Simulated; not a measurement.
# Li: one input, then a changed one

The cell was built from the hcp type and relaxed in the same program; it needn't be a known or the stable phase. The listed cell was then made from it by scaling, straining or moving an atom.

First run: DFT, PBE, PAW with the program's default frozen-core files, scalar-relativistic.

Command: `dft run input.yaml --threads 1 --pin off --max-ram 2048MiB --backend cpu --events-out ev --progress --plain --runs-dir out` The run took 17 s on 1 thread of Arm Neoverse V1 (shared host).

```yaml
crystal:
  lattice:
    - [3.0544211484, -0.0152721057, -0.0152721057]
    - [-1.5404366058, 2.6528423613, -0.0055899787]
    - [-0.024976007, -0.024976007, 4.9952014055]
  atoms:
    - { symbol: Li, position: [0.3333333333, 0.6666666667, 0.25] }
    - { symbol: Li, position: [0.6666666667, 0.3333333333, 0.75] }
kpoints:
  mp_grid: { grid: [16, 16, 9] }
scf:
  occupations: { method: fermi_dirac, width: 0.05 }
hamiltonian:
  xc: pbe
  pseudopotentials: { kind: paw }
output:
  forces: true
  stress: true
  eigenvalues: true
  efg: { contact_densities: true }
```

Result: converged; pressure 0.02 GPa; largest force 0.005 eV/Å; no gap on the k mesh; 6 SCF iterations.

The input is then changed:

```diff
@@ -8,5 +8,5 @@
     - { symbol: Li, position: [0.6666666667, 0.3333333333, 0.75] }
 kpoints:
-  mp_grid: { grid: [16, 16, 9] }
+  mp_grid: { grid: [5, 5, 3] }
 scf:
   occupations: { method: fermi_dirac, width: 0.05 }
@@ -19,3 +19,9 @@
   eigenvalues: true
   efg: { contact_densities: true }
+  write_density: true
+  write_potential: true
+  elf: true
+  volumetric_format: npy
+basis:
+  xc_grid: 2
```

(1) What does the second run give?

## Answers

(1) It converged; energy at zero smearing -33.5 meV/atom from the first run; pressure -0.07 GPa; largest force 0.006 eV/Å; no gap on the k mesh; 6 SCF iterations.
